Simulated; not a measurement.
# MoSe2: the cell at several levels of theory, part 2 of 3

The system is MoSe2 in the 3R-MoS2 structure, a generated structure that needn't be the ground state.

Plane waves.

## Step 3: Relaxation with r2SCAN+rVV10

The cell of step 2 is the starting point.

The input, input.yaml:

```yaml
crystal:
  lattice:
    - [1.6413224448, 0.9476179553, 6.331524529]
    - [-1.6413224448, 0.9476179553, 6.331524529]
    - [0.0, -1.8952359107, 6.331524529]
  atoms:
    - { symbol: Mo, position: [-3.92041e-05, -3.92041e-05, -3.92041e-05] }
    - { symbol: Se, position: [0.4213148518, 0.4213148518, 0.4213148518] }
    - { symbol: Se, position: [0.2453910189, 0.2453910189, 0.2453910189] }
kpoints:
  mp_grid: { grid: [8, 8, 8] }
hamiltonian:
  xc: r2scan
  dispersion: rvv10
scf:
  occupations: { method: fermi_dirac, width: 0.02 }
relax:
  f_tol: 0.005
  cell: {}
```

Run with:

```bash
dft run input.yaml --threads 2 --pin off --max-ram 2211MiB --backend cpu --events-out ev --progress --plain --runs-dir out
```

The program printed:

```text
Warning: RAYON_NUM_THREADS=2 ignored (pool sized by the plan → 2); use --threads N
basis.fft_grid_basis auto: the FFT boxes are laid along the combinations [[1, 0, -1], [0, 1, -1], [0, 0, 1]] of the cell's own vectors, 3.283, 3.283 and 6.609 Å long. The dense box has 27×27×54 points. Along the cell's own vectors, as sized, it would have 54×54×54, 4.00 times as many. Of the 6 symmetry operations that the crystal satisfies within crystal.symmetry.tolerance (time reversal apart; of a slab, those that keep its plane) the dense box along the cell's own vectors carries 6, and the one as laid loses 4 of those. basis.fft_grid_basis: typed keeps the cell's own vectors: state it where this run's energies or levels are differenced outside the engine with another run's, or held beside a run that keeps those vectors.
[... 2 set-up lines as earlier in the session ...]
Pseudopotential: Mo, paw, valence charge 14, recommended cutoff 500 eV (meta_gga), Mo.paw
Pseudopotential: Se, paw, valence charge 16, recommended cutoff 500 eV (meta_gga), Se.paw
Functional definition: r2SCAN+rVV10
  parameter k0 = 0.174
  parameter k1 = 0.065
  parameter a1 = 4.9479
  exchange = r2scan_x(k0 = k0, k1 = k1, a1 = a1)
  correlation = r2scan_c + rvv10(11.95, 0.0093)
Crystal: 3 atoms, lattice volume = 59.086 Å³
Basis set: ecut = 500 eV, 1457 PW (Γ), FFT grids on a1−a3, a2−a3, a3, exchange–correlation on 108×108×216 points (64 copies of the dense FFT grid, shifted against one another)
Bands: 28, of which v1, the nominal top of the filled ones, is band 23 counted from 1 (22 counted from 0)
[... 1 set-up line as earlier in the session ...]
Space group: R3m (ITA 160), of the structure as read, at distance tolerance 3.9e-5 Å
k-points: 65 of 512 (time reversal used)
[... 3 set-up lines as earlier in the session ...]
rVV10 density: all electrons in the spheres
PAW frozen core: Mo, regenerated for the run's functional (the file was generated under x = pbe(κ = 0.804, μ = 0.2195149727645171), c = pbe(β = 0.06672455060314922))
PAW frozen core: Se, regenerated for the run's functional (the file was generated under x = pbe(κ = 0.804, μ = 0.2195149727645171), c = pbe(β = 0.06672455060314922))
PAW one-centre angular grid: Mo, 590 points (default); XC on 160 Gauss nodes
PAW one-centre angular grid: Se, 590 points (default); XC on 160 Gauss nodes
[... 2 set-up lines as earlier in the session ...]
Functional: x = r2scan, c = r2scan + rvv10(b = 11.95, C = 0.0093); τ floored in thin density (d = 2e-4 eV/Å³)
SCF iter   1: F=—  HF=-15922.013262 eV  |F-HF|=—  |Δ(HF+E_count)|=         —  Δρ=1.41e-2  dr2=2.83e-1  dr2_τ=3.57e-2  ethr=1.77e-3  ⟨swp⟩=6.2  Hψ=7375  notcnv=0
preconditioner: auto → Resta (q_TF=auto, 2.617 Å⁻¹)  ε∞=6.0  [insulator: Δε(μ)=0.956 eV  Ē_g=9.188 eV  σ=0.020 eV  W_gap=1.00  n_scr=22 (ndim 8)  ℏωp=20.5 eV  f_vac=0.027  D(μ)=0.00/eV (n_scr^D=0)  ε∞_Penn≈6.0]
SCF iter   2: F=—  HF=-15922.023621 eV  |F-HF|=—  |Δ(HF+E_count)|=   1.04e-2  Δρ=6.06e-3  dr2=2.84e-2  dr2_τ=1.42e-2  ethr=6.15e-4  ⟨swp⟩=2.7  Hψ=3119  notcnv=0  defer=63
SCF iter   3: F=—  HF=-15922.023105 eV  |F-HF|=—  |Δ(HF+E_count)|=   5.16e-4  Δρ=3.05e-3  dr2=2.24e-3  dr2_τ=1.48e-4  ethr=6.17e-5  ⟨swp⟩=2.2  Hψ=2419  notcnv=0  defer=63
SCF iter   4: F=—  HF=-15922.025607 eV  |F-HF|=—  |Δ(HF+E_count)|=   2.50e-3  Δρ=3.64e-4  dr2=1.22e-4  dr2_τ=1.21e-5  ethr=4.87e-6  ⟨swp⟩=3.0  Hψ=3514  notcnv=0  defer=63
SCF iter   5: F=—  HF=-15922.025515 eV  |F-HF|=—  |Δ(HF+E_count)|=   9.21e-5  Δρ=1.87e-4  dr2=2.15e-5  dr2_τ=1.34e-6  ethr=2.66e-7  ⟨swp⟩=2.0  Hψ=3185  notcnv=0  defer=63
SCF iter   6: F=—  HF=-15922.025516 eV  |F-HF|=—  |Δ(HF+E_count)|=   1.13e-6  Δρ=5.22e-5  dr2=3.12e-6  dr2_τ=2.33e-7  ethr=4.67e-8  ⟨swp⟩=2.0  Hψ=3187  notcnv=0  defer=63
SCF iter   7: F=—  HF=-15922.025517 eV  |F-HF|=—  |Δ(HF+E_count)|=   7.43e-7  Δρ=1.59e-5  dr2=2.93e-7  dr2_τ=6.16e-9  ethr=6.79e-9  ⟨swp⟩=2.0  Hψ=2205  notcnv=0  defer=63
SCF iter   8: F=-15922.025517 eV  HF=-15922.025517 eV  |F-HF|=7.53e-10  |Δ(HF+E_count)|=   3.06e-8  Δρ=1.96e-6  dr2=2.26e-9  dr2_τ=5.71e-11  ethr=2.17e-10  ⟨swp⟩=4.5  Hψ=5849  notcnv=0
SCF 1 converged in 8 iterations: F = -15922.025517 eV  dr2 = 2.26e-9
relax step   1: F+E_penalty+E_count = -15922.02551705 eV  Δ(F+E_penalty+E_count) = +0.000e0 eV  max|allowed force component| = 2.322e-1 eV/Å  Δτ_max = 0.0000 Å  P = +1.389 GPa  Ω = 59.086 Å³  (8 SCF iters, dr2 threshold 1.00e-7 eV, accepted)
Crystal: 3 atoms, lattice volume = 66.453 Å³
Basis set: ecut = 500 eV, 1711 PW (Γ), FFT grids on a1−a3, a2−a3, a3, exchange–correlation on 108×108×216 points (64 copies of the dense FFT grid, shifted against one another)
rVV10 density: all electrons in the spheres
[... 2 set-up lines as earlier in the session ...]
iter 1 solved again at ethr=4.44e-4 eV; its pass at ethr=3.10e-3 eV (dr2=2.04e-1 eV) is discarded
SCF iter   1: F=—  HF=-15921.286557 eV  |F-HF|=—  |Δ(HF+E_count)|=         —  Δρ=1.33e-2  dr2=2.06e-1  dr2_τ=3.54e-1  ethr=4.44e-4  ⟨swp⟩=1.0  Hψ=9186  notcnv=0
automatic band count: iteration 1 solves 27 bands in place of 28: the levels show a gap, and the empty bands left out lie too high to hold charge; the band table lists the bands solved (type scf.n_extra_bands for more)
preconditioner: auto → Resta (q_TF=auto, 2.566 Å⁻¹)  ε∞=6.8  [insulator: Δε(μ)=0.670 eV  Ē_g=8.003 eV  σ=0.020 eV  W_gap=1.00  n_scr=22 (ndim 8)  ℏωp=19.3 eV  f_vac=0.141  D(μ)=0.00/eV (n_scr^D=0)  ε∞_Penn≈6.8]
SCF iter   2: F=—  HF=-15921.931070 eV  |F-HF|=—  |Δ(HF+E_count)|=   6.45e-1  Δρ=8.46e-3  dr2=6.93e-2  dr2_τ=1.17e-3  ethr=4.44e-4  ⟨swp⟩=2.0  Hψ=2785  notcnv=0
SCF iter   3: F=—  HF=-15921.929655 eV  |F-HF|=—  |Δ(HF+E_count)|=   1.41e-3  Δρ=4.86e-3  dr2=4.23e-2  dr2_τ=4.91e-3  ethr=1.51e-4  ⟨swp⟩=3.0  Hψ=3568  notcnv=0
SCF iter   4: F=—  HF=-15921.923467 eV  |F-HF|=—  |Δ(HF+E_count)|=   6.19e-3  Δρ=1.58e-3  dr2=1.95e-3  dr2_τ=1.13e-4  ethr=9.20e-5  ⟨swp⟩=3.1  Hψ=3258  notcnv=0
SCF iter   5: F=—  HF=-15921.923635 eV  |F-HF|=—  |Δ(HF+E_count)|=   1.68e-4  Δρ=5.84e-4  dr2=6.04e-4  dr2_τ=2.85e-5  ethr=4.23e-6  ⟨swp⟩=2.0  Hψ=3771  notcnv=0
SCF iter   6: F=—  HF=-15921.923654 eV  |F-HF|=—  |Δ(HF+E_count)|=   1.90e-5  Δρ=2.06e-4  dr2=5.14e-5  dr2_τ=2.30e-6  ethr=1.31e-6  ⟨swp⟩=2.0  Hψ=3185  notcnv=0
SCF iter   7: F=—  HF=-15921.923651 eV  |F-HF|=—  |Δ(HF+E_count)|=   2.99e-6  Δρ=1.02e-4  dr2=7.18e-6  dr2_τ=1.19e-7  ethr=1.12e-7  ⟨swp⟩=2.0  Hψ=3185  notcnv=0
SCF iter   8: F=-15921.923653 eV  HF=-15921.923653 eV  |F-HF|=1.11e-7  |Δ(HF+E_count)|=   1.92e-6  Δρ=1.99e-5  dr2=2.39e-7  dr2_τ=7.16e-9  ethr=6.52e-10  ⟨swp⟩=4.0  Hψ=8516  notcnv=0
SCF 2 converged in 8 iterations: F = -15921.923653 eV  dr2 = 2.39e-7
relax step   2: F+E_penalty+E_count = -15921.92365280 eV  Δ(F+E_penalty+E_count) = +1.019e-1 eV  max|allowed force component| = 1.007e0 eV/Å  Δτ_max = 0.1688 Å  P = -0.146 GPa  Ω = 66.453 Å³  energy of the carried Pulay correction = -1.188e-3 eV  (8 SCF iters, dr2 threshold 3.00e-7 eV, rejected (line search))
Crystal: 3 atoms, lattice volume = 61.601 Å³
Basis set: ecut = 500 eV, 1529 PW (Γ), FFT grids on a1−a3, a2−a3, a3, exchange–correlation on 108×108×216 points (64 copies of the dense FFT grid, shifted against one another)
rVV10 density: all electrons in the spheres
iter 1 solved again at ethr=2.54e-4 eV; its pass at ethr=3.10e-3 eV (dr2=1.17e-1 eV) is discarded
SCF iter   1: F=—  HF=-15922.012268 eV  |F-HF|=—  |Δ(HF+E_count)|=         —  Δρ=8.94e-3  dr2=1.19e-1  dr2_τ=1.41e-1  ethr=2.54e-4  ⟨swp⟩=1.0  Hψ=8921  notcnv=0
automatic band count: iteration 1 solves 27 bands in place of 28: the levels show a gap, and the empty bands left out lie too high to hold charge; the band table lists the bands solved (type scf.n_extra_bands for more)
preconditioner: auto → Resta (q_TF=auto, 2.599 Å⁻¹)  ε∞=7.1  [insulator: Δε(μ)=0.988 eV  Ē_g=8.152 eV  σ=0.020 eV  W_gap=1.00  n_scr=22 (ndim 8)  ℏωp=20.1 eV  f_vac=0.041  D(μ)=0.00/eV (n_scr^D=0)  ε∞_Penn≈7.1]
SCF iter   2: F=—  HF=-15922.047182 eV  |F-HF|=—  |Δ(HF+E_count)|=   3.49e-2  Δρ=5.92e-3  dr2=2.64e-2  dr2_τ=1.25e-3  ethr=2.54e-4  ⟨swp⟩=2.0  Hψ=2600  notcnv=0
SCF iter   3: F=—  HF=-15922.046455 eV  |F-HF|=—  |Δ(HF+E_count)|=   7.27e-4  Δρ=2.60e-3  dr2=1.23e-2  dr2_τ=1.39e-3  ethr=5.74e-5  ⟨swp⟩=2.0  Hψ=2547  notcnv=0
SCF iter   4: F=—  HF=-15922.045908 eV  |F-HF|=—  |Δ(HF+E_count)|=   5.47e-4  Δρ=8.96e-4  dr2=6.76e-4  dr2_τ=1.84e-5  ethr=2.68e-5  ⟨swp⟩=2.0  Hψ=2456  notcnv=0
SCF iter   5: F=—  HF=-15922.045944 eV  |F-HF|=—  |Δ(HF+E_count)|=   3.57e-5  Δρ=2.49e-4  dr2=5.81e-5  dr2_τ=1.78e-6  ethr=1.47e-6  ⟨swp⟩=2.2  Hψ=3183  notcnv=0
SCF iter   6: F=—  HF=-15922.045936 eV  |F-HF|=—  |Δ(HF+E_count)|=   7.58e-6  Δρ=1.11e-4  dr2=9.03e-6  dr2_τ=7.41e-7  ethr=1.26e-7  ⟨swp⟩=2.0  Hψ=3185  notcnv=0
SCF iter   7: F=—  HF=-15922.045940 eV  |F-HF|=—  |Δ(HF+E_count)|=   3.72e-6  Δρ=5.32e-5  dr2=1.58e-6  dr2_τ=5.12e-8  ethr=1.96e-8  ⟨swp⟩=2.0  Hψ=3185  notcnv=0
SCF iter   8: F=—  HF=-15922.045942 eV  |F-HF|=—  |Δ(HF+E_count)|=   2.27e-6  Δρ=9.44e-6  dr2=4.67e-8  dr2_τ=1.83e-9  ethr=3.43e-9  ⟨swp⟩=2.0  Hψ=2340  notcnv=0
SCF iter   9: F=—  HF=-15922.045942 eV  |F-HF|=—  |Δ(HF+E_count)|=   4.18e-8  Δρ=1.88e-6  dr2=2.37e-9  dr2_τ=4.87e-11  ethr=1.01e-10  ⟨swp⟩=2.0  Hψ=2340  notcnv=0
SCF iter  10: F=—  HF=-15922.045942 eV  |F-HF|=—  |Δ(HF+E_count)|=   1.13e-9  Δρ=4.47e-7  dr2=1.75e-10  dr2_τ=5.17e-12  ethr=5.14e-12  ⟨swp⟩=2.0  Hψ=2510  notcnv=0
SCF iter  11: F=—  HF=-15922.045942 eV  |F-HF|=—  |Δ(HF+E_count)|=  5.28e-11  Δρ=2.22e-7  dr2=5.56e-11  dr2_τ=5.11e-12  ethr=1.00e-12  ⟨swp⟩=6.5  Hψ=8738  notcnv=0
SCF iter  12: F=-15922.045942 eV  HF=-15922.045942 eV  |F-HF|=7.28e-12  |Δ(HF+E_count)|=  2.73e-11  Δρ=6.38e-8  dr2=1.74e-12  dr2_τ=1.12e-13  ethr=1.00e-12  ⟨swp⟩=6.0  Hψ=8258  notcnv=0
SCF 3 converged in 12 iterations: F = -15922.045942 eV  dr2 = 1.74e-12
relax step   3: F+E_penalty+E_count = -15922.04594217 eV  Δ(F+E_penalty+E_count) = -2.043e-2 eV  max|allowed force component| = 2.230e-2 eV/Å  Δτ_max = 0.0570 Å  P = +0.066 GPa  Ω = 61.601 Å³  energy of the carried Pulay correction = -4.219e-4 eV  (12 SCF iters, accepted)
Crystal: 3 atoms, lattice volume = 61.775 Å³
rVV10 density: all electrons in the spheres
iter 1 solved again at ethr=2.69e-7 eV; its pass at ethr=3.10e-3 eV (dr2=1.24e-4 eV) is discarded
SCF iter   1: F=—  HF=-15922.045608 eV  |F-HF|=—  |Δ(HF+E_count)|=         —  Δρ=5.17e-4  dr2=1.35e-4  dr2_τ=6.29e-4  ethr=2.69e-7  ⟨swp⟩=3.0  Hψ=9397  notcnv=0
automatic band count: iteration 1 solves 27 bands in place of 28: the levels show a gap, and the empty bands left out lie too high to hold charge; the band table lists the bands solved (type scf.n_extra_bands for more)
preconditioner: auto → Resta (q_TF=auto, 2.597 Å⁻¹)  ε∞=7.1  [insulator: Δε(μ)=1.076 eV  Ē_g=8.137 eV  σ=0.020 eV  W_gap=1.00  n_scr=22 (ndim 8)  ℏωp=20.0 eV  f_vac=0.059  D(μ)=0.00/eV (n_scr^D=0)  ε∞_Penn≈7.1]
SCF iter   2: F=—  HF=-15922.046386 eV  |F-HF|=—  |Δ(HF+E_count)|=   7.78e-4  Δρ=3.11e-4  dr2=4.10e-5  dr2_τ=1.63e-6  ethr=2.69e-7  ⟨swp⟩=2.0  Hψ=3450  notcnv=0
SCF iter   3: F=—  HF=-15922.046401 eV  |F-HF|=—  |Δ(HF+E_count)|=   1.41e-5  Δρ=9.75e-5  dr2=1.18e-5  dr2_τ=1.17e-6  ethr=8.91e-8  ⟨swp⟩=2.1  Hψ=2405  notcnv=0
SCF iter   4: F=—  HF=-15922.046401 eV  |F-HF|=—  |Δ(HF+E_count)|=   2.08e-8  Δρ=5.18e-5  dr2=3.19e-6  dr2_τ=4.87e-7  ethr=2.57e-8  ⟨swp⟩=2.0  Hψ=2158  notcnv=0
SCF iter   5: F=-15922.046400 eV  HF=-15922.046400 eV  |F-HF|=1.88e-9  |Δ(HF+E_count)|=   1.41e-7  Δρ=1.83e-5  dr2=2.89e-7  dr2_τ=6.44e-9  ethr=6.52e-10  ⟨swp⟩=3.7  Hψ=6935  notcnv=0
SCF 4 converged in 5 iterations: F = -15922.046400 eV  dr2 = 2.89e-7
relax step   4: F+E_penalty+E_count = -15922.04640046 eV  Δ(F+E_penalty+E_count) = -4.583e-4 eV  max|allowed force component| = 1.269e-2 eV/Å  Δτ_max = 0.0056 Å  P = +0.068 GPa  Ω = 61.775 Å³  energy of the carried Pulay correction = -4.504e-4 eV  (5 SCF iters, dr2 threshold 3.00e-7 eV, accepted)
Crystal: 3 atoms, lattice volume = 61.938 Å³
Basis set: ecut = 500 eV, 1535 PW (Γ), FFT grids on a1−a3, a2−a3, a3, exchange–correlation on 108×108×216 points (64 copies of the dense FFT grid, shifted against one another)
rVV10 density: all electrons in the spheres
iter 1 solved again at ethr=1.22e-7 eV; its pass at ethr=3.10e-3 eV (dr2=5.60e-5 eV) is discarded
SCF iter   1: F=—  HF=-15922.046109 eV  |F-HF|=—  |Δ(HF+E_count)|=         —  Δρ=2.69e-4  dr2=5.65e-5  dr2_τ=2.61e-4  ethr=1.22e-7  ⟨swp⟩=3.0  Hψ=9401  notcnv=0
automatic band count: iteration 1 solves 27 bands in place of 28: the levels show a gap, and the empty bands left out lie too high to hold charge; the band table lists the bands solved (type scf.n_extra_bands for more)
preconditioner: auto → Resta (q_TF=auto, 2.596 Å⁻¹)  ε∞=7.1  [insulator: Δε(μ)=1.091 eV  Ē_g=8.131 eV  σ=0.020 eV  W_gap=1.00  n_scr=22 (ndim 8)  ℏωp=20.0 eV  f_vac=0.061  D(μ)=0.00/eV (n_scr^D=0)  ε∞_Penn≈7.1]
SCF iter   2: F=—  HF=-15922.046438 eV  |F-HF|=—  |Δ(HF+E_count)|=   3.29e-4  Δρ=1.94e-4  dr2=2.34e-5  dr2_τ=1.01e-6  ethr=1.22e-7  ⟨swp⟩=2.0  Hψ=3250  notcnv=0
SCF iter   3: F=—  HF=-15922.046440 eV  |F-HF|=—  |Δ(HF+E_count)|=   1.40e-6  Δρ=9.63e-5  dr2=7.92e-6  dr2_τ=1.09e-6  ethr=5.08e-8  ⟨swp⟩=2.0  Hψ=2177  notcnv=0
SCF iter   4: F=—  HF=-15922.046441 eV  |F-HF|=—  |Δ(HF+E_count)|=   8.96e-7  Δρ=2.53e-5  dr2=6.65e-7  dr2_τ=5.53e-8  ethr=1.72e-8  ⟨swp⟩=2.6  Hψ=2774  notcnv=0
SCF iter   5: F=—  HF=-15922.046441 eV  |F-HF|=—  |Δ(HF+E_count)|=   8.84e-8  Δρ=1.20e-5  dr2=1.45e-7  dr2_τ=1.93e-9  ethr=1.45e-9  ⟨swp⟩=2.6  Hψ=3003  notcnv=0
SCF iter   6: F=-15922.046441 eV  HF=-15922.046441 eV  |F-HF|=1.11e-8  |Δ(HF+E_count)|=   5.01e-9  Δρ=3.56e-6  dr2=1.47e-8  dr2_τ=1.09e-9  ethr=2.37e-10  ⟨swp⟩=4.0  Hψ=6405  notcnv=0
SCF 5 converged in 6 iterations: F = -15922.046441 eV  dr2 = 1.47e-8
relax step   5: F+E_penalty+E_count = -15922.04644086 eV  Δ(F+E_penalty+E_count) = -4.040e-5 eV  max|allowed force component| = 1.641e-2 eV/Å  Δτ_max = 0.0027 Å  P = -0.102 GPa  Ω = 61.938 Å³  energy of the carried Pulay correction = -4.770e-4 eV  (6 SCF iters, dr2 threshold 1.09e-7 eV, accepted)
Crystal: 3 atoms, lattice volume = 61.925 Å³
rVV10 density: all electrons in the spheres
iter 1 solved again at ethr=1.59e-8 eV; its pass at ethr=3.10e-3 eV (dr2=7.30e-6 eV) is discarded
SCF iter   1: F=—  HF=-15922.046454 eV  |F-HF|=—  |Δ(HF+E_count)|=         —  Δρ=8.57e-5  dr2=7.18e-6  dr2_τ=8.58e-6  ethr=1.59e-8  ⟨swp⟩=2.4  Hψ=8221  notcnv=0
automatic band count: iteration 1 solves 27 bands in place of 28: the levels show a gap, and the empty bands left out lie too high to hold charge; the band table lists the bands solved (type scf.n_extra_bands for more)
preconditioner: auto → Resta (q_TF=auto, 2.596 Å⁻¹)  ε∞=7.1  [insulator: Δε(μ)=1.096 eV  Ē_g=8.137 eV  σ=0.020 eV  W_gap=1.00  n_scr=22 (ndim 8)  ℏωp=20.0 eV  f_vac=0.061  D(μ)=0.00/eV (n_scr^D=0)  ε∞_Penn≈7.1]
SCF iter   2: F=—  HF=-15922.046462 eV  |F-HF|=—  |Δ(HF+E_count)|=   7.56e-6  Δρ=4.23e-5  dr2=9.63e-7  dr2_τ=2.82e-7  ethr=1.56e-8  ⟨swp⟩=2.0  Hψ=2340  notcnv=0
SCF iter   3: F=—  HF=-15922.046462 eV  |F-HF|=—  |Δ(HF+E_count)|=   1.03e-7  Δρ=2.37e-5  dr2=2.94e-7  dr2_τ=1.50e-8  ethr=2.09e-9  ⟨swp⟩=2.4  Hψ=2233  notcnv=0
SCF iter   4: F=—  HF=-15922.046462 eV  |F-HF|=—  |Δ(HF+E_count)|=   8.81e-8  Δρ=1.07e-5  dr2=6.21e-8  dr2_τ=1.86e-9  ethr=6.39e-10  ⟨swp⟩=2.9  Hψ=3154  notcnv=0
SCF iter   5: F=-15922.046462 eV  HF=-15922.046462 eV  |F-HF|=7.28e-12  |Δ(HF+E_count)|=   7.39e-9  Δρ=2.84e-6  dr2=6.61e-9  dr2_τ=1.20e-10  ethr=8.15e-11  ⟨swp⟩=4.1  Hψ=6492  notcnv=0
SCF 6 converged in 5 iterations: F = -15922.046462 eV  dr2 = 6.61e-9
relax step   6: F+E_penalty+E_count = -15922.04646189 eV  Δ(F+E_penalty+E_count) = -2.103e-5 eV  max|allowed force component| = 1.169e-3 eV/Å  Δτ_max = 0.0009 Å  P = -0.006 GPa  Ω = 61.925 Å³  energy of the carried Pulay correction = -4.749e-4 eV  (5 SCF iters, dr2 threshold 3.75e-8 eV, accepted)
Basis set: ecut = 500 eV, 1535 PW (Γ), FFT grids on a1−a3, a2−a3, a3, exchange–correlation on 108×108×240 points (64 copies of the dense FFT grid, shifted against one another)
rVV10 density: all electrons in the spheres
[... 1 set-up line as earlier in the session ...]
iter 1 solved again at ethr=1.03e-7 eV; its pass at ethr=3.10e-3 eV (dr2=4.72e-5 eV) is discarded
SCF iter   1: F=—  HF=-15922.046915 eV  |F-HF|=—  |Δ(HF+E_count)|=         —  Δρ=1.22e-4  dr2=6.04e-7  dr2_τ=5.26e-6  ethr=1.03e-7  ⟨swp⟩=4.0  Hψ=12097  notcnv=0
preconditioner: auto → Resta (q_TF=auto, 2.596 Å⁻¹)  ε∞=5.9  [insulator: Δε(μ)=1.097 eV  Ē_g=9.007 eV  σ=0.020 eV  W_gap=1.00  n_scr=22 (ndim 8)  ℏωp=20.0 eV  f_vac=0.062  D(μ)=0.00/eV (n_scr^D=0)  ε∞_Penn≈5.9]
SCF iter   2: F=—  HF=-15922.046967 eV  |F-HF|=—  |Δ(HF+E_count)|=   5.21e-5  Δρ=6.24e-5  dr2=1.58e-7  dr2_τ=7.57e-7  ethr=1.31e-9  ⟨swp⟩=2.0  Hψ=3315  notcnv=0
SCF iter   3: F=—  HF=-15922.046974 eV  |F-HF|=—  |Δ(HF+E_count)|=   7.12e-6  Δρ=4.98e-6  dr2=1.17e-8  dr2_τ=2.91e-9  ethr=3.45e-10  ⟨swp⟩=2.0  Hψ=2963  notcnv=0
SCF iter   4: F=—  HF=-15922.046974 eV  |F-HF|=—  |Δ(HF+E_count)|=   1.25e-8  Δρ=1.91e-6  dr2=1.62e-9  dr2_τ=4.54e-10  ethr=2.54e-11  ⟨swp⟩=2.7  Hψ=3190  notcnv=0
SCF iter   5: F=—  HF=-15922.046974 eV  |F-HF|=—  |Δ(HF+E_count)|=  6.11e-10  Δρ=7.69e-7  dr2=1.37e-10  dr2_τ=8.64e-11  ethr=3.52e-12  ⟨swp⟩=2.0  Hψ=2291  notcnv=0
SCF iter   6: F=-15922.046974 eV  HF=-15922.046974 eV  |F-HF|=1.82e-11  |Δ(HF+E_count)|=  6.62e-10  Δρ=1.32e-7  dr2=8.02e-12  dr2_τ=2.28e-12  ethr=1.00e-12  ⟨swp⟩=6.1  Hψ=8485  notcnv=0
SCF 7 converged in 6 iterations: F = -15922.046974 eV  dr2 = 8.02e-12
relax step   7: F+E_penalty+E_count = -15922.04697436 eV  Δ(F+E_penalty+E_count) = -5.125e-4 eV  max|allowed force component| = 1.066e-3 eV/Å  Δτ_max = 0.0000 Å  P = -0.004 GPa  Ω = 61.925 Å³  stress off target by 4.60e-3 GPa  SCF on the basis re-selected at this cell (its energy is not comparable with the rows above)  (6 SCF iters)
basis re-selected at this cell: Δ(F+E_penalty+E_count) = -5.125e-4 eV, ΔP = +0.003 GPa vs the last step (what re-selecting the basis moved, of the pressure what is left beyond the Pulay correction that the steps carried, after the strain that the cell walked since its last selection, with what the two solves' SCF thresholds leave and, on support functions, any second-order correction that the steps lacked; it is no measure of the basis error at this ecutwfc). The dense FFT grid was sized anew with the basis: this SCF ran on 27×27×60 points, the steps before it on 27×27×54, so part of this shift can come from that change (see relax.cell in the input reference). This SCF's stress stands 4.60e-3 GPa from its target on what of the cell is left free (relax.cell.stress_tol is 5.00e-2 GPa) and its largest allowed force component is 1.07e-3 eV/Å (relax.f_tol is 5.00e-3 eV/Å): within both
SCF converged after 6 iterations
Free energy (F): -15922.046974 eV
Harris-Foulkes:  -15922.046974 eV  (|F-HF|=1.82e-11)
Internal energy: -15922.046974 eV  (E = F + TS)
E sigma→0 (E₀):  -15922.046974 eV
Fermi energy:    12.410732 eV
--- Per-component energies (eV) ---
  E_band       = -872.486601
  E_kinetic    = 678.542835
  E_local      = -6057.963911  (includes V_loc(G=0)·N_el)
  E_nonlocal   = -1047.477135
  E_hartree    = 2863.079587
  E_xc         = -371.806984
  E_vxc        = -467.621167  (∫ρ·V_xc dr)
  E_paw        = -7067.579965  (= ΣΔE_a)
  E_vpaw       = 268.650817  (= ΣTr[D̂ρ^β])
  E_aug_tail   = -0.000412  (compensation charges beyond the density's cutoff)
  E_vtau       = 27.223273  (kinetic-family band-sum trace: ∫τ·v_τ [+ j·A + Jᵃ·Aᵃ] dr)
  E_ewald      = -4915.090245
  E_core_change = -3.750744  (= ΣΔE_core)
  E_smearing   = -0.000000  (= −TS)
  E_closure    = 0.000000  (closes the sum)
  Σ components = -15922.046974   (vs F -15922.046974, Δ=0.00e0)
--- Forces (eV/Å), atoms counted from 1 ---
  atom   1  Mo    -0.00000000    -0.00000000     0.00032702
  atom   2  Se    -0.00000000     0.00000000    -0.00106640
  atom   3  Se     0.00000000    -0.00000000     0.00073949
  max |Σ_I F_I| component: 1.03e-7 eV/Å
--- Stress (GPa, compression-positive) ---
       -0.004598       0.000000       0.000000
        0.000000      -0.004598      -0.000000
        0.000000      -0.000000      -0.001682
  P = ⅓ Tr σ = -0.0036 GPa (-0.036 kbar)
--- Relaxed structure (6 steps of the walk, 5 accepted, 1 SCFs on fresh bases) ---
  F+E_penalty+E_count = -15922.04697436 eV   max|allowed force component| = 1.066e-3 eV/Å   (the final SCF, on the basis selected at the relaxed cell)
  cell:  # Å, volume = 61.9248 Å³
    - [1.6541560067618677, 0.9550274157684041, 6.53312385670938]
    - [-1.6541560067618677, 0.9550274157684041, 6.53312385670938]
    - [2.1795842029622526e-34, -1.9100548315883998, 6.533123856701837]
  atoms:
    - { symbol: Mo, position: [-2.1810832323134876e-5, -2.1810832323134876e-5, -2.1810832323134862e-5] }
    - { symbol: Se, position: [0.4178292492805045, 0.4178292492805045, 0.41782924928050447] }
    - { symbol: Se, position: [0.24885922815181868, 0.24885922815181868, 0.24885922815181866] }
```

Run time: 93 s. Hardware: 2 threads of Intel Xeon Platinum 8375C at 2.90GHz (Ice Lake), shared host; peak memory 0.63 GiB.

The path of the relaxation:

| step | energy change (meV/atom) | largest force (eV/Å) | pressure (GPa) | volume (Å³/atom) |
| --- | --- | --- | --- | --- |
| 1 | 0.0 | 0.2322 | 1.39 | 19.695 |
| 2* | 34.0 | 1.0072 | -0.15 | 22.151 |
| 3 | -6.8 | 0.0223 | 0.07 | 20.534 |
| 4 | -7.0 | 0.0127 | 0.07 | 20.592 |
| 5 | -7.0 | 0.0164 | -0.10 | 20.646 |
| 6 | -7.0 | 0.0012 | -0.01 | 20.642 |
| 7 | -7.2 | 0.0011 | 0.00 | 20.642 |

A star marks a trial step that the optimiser took back.

Step 7 solves the same cell on a plane-wave basis chosen anew, so the energy can jump there without a move.

The table lists every geometry solved, with passes on a fresh basis, whose energies don't compare exactly with the rows above.

```
                       before   after   change
                a (Å)   3.283   3.308  +0.78 %
                c (Å)  18.995  19.599  +3.18 %
     volume (Å³/atom)  19.695  20.642  +4.80 %
shortest distance (Å)   2.526   2.527  +0.06 %
          space group     R3m     R3m     same
```

(Continued in part 3 of 3.)
